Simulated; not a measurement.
Steps from a short run of molecular dynamics on a 1×1×1 supercell (4 atoms) of CdHgTe₂ (ordering on zincblende), relaxed with r2SCAN; forces from r2SCAN in a PAW code, 4×4×4 mesh, Fermi-Dirac smearing of 0.020 eV, a Nosé-Hoover thermostat at fixed volume, set at 100 K. Spin polarisation is off, nuclei are classical, and the run is far too short for thermal averages. The structure comes from a prototype and may be hypothetical.

Cell vectors in Å:
```
 2.3233  1.3414  7.5697
-2.3233  1.3414  7.5697
 0.0000 -2.6827  7.5697
```

**Question.** At 12 fs the positions in Å are
```
Cd   2.323   1.338   7.575
Hg  -0.007  -0.002  11.350
Te  -0.007  -0.008   8.507
Te   0.018   0.013  19.882
```
What are the forces, and how far does the free energy (smearing included) lie above that of step 0, with the atoms on their sites?

**Answer.** 0.4 meV an atom; forces in eV/Å:
```
Cd  -0.030  -0.017   0.023
Hg   0.073   0.044  -0.005
Te   0.048   0.030   0.003
Te  -0.091  -0.056  -0.021
```

**Question.** At 39 fs the positions in Å are
```
Cd   2.322   1.329   7.570
Hg  -0.020  -0.003  11.339
Te  -0.021  -0.023   8.510
Te   0.055   0.040  19.900
```
What are the forces, and how far does the free energy (smearing included) lie above that of step 0, with the atoms on their sites?

**Answer.** 4.3 meV an atom; forces in eV/Å:
```
Cd  -0.078  -0.046   0.088
Hg   0.236   0.142   0.034
Te   0.130   0.081  -0.003
Te  -0.288  -0.178  -0.120
```

Time and hardware: the r2SCAN dynamics run behind this (4 atoms in its input) took 2.9 min (wall time) on 4 threads of Arm Neoverse V1, with a peak memory of 0.93 GiB. The command was `dft run input.yaml --threads 4 --pin off --max-ram 3686MiB --backend cpu --events-out ev --progress --plain --runs-dir out`. The host was shared, so the time is rough. The program was a development build.
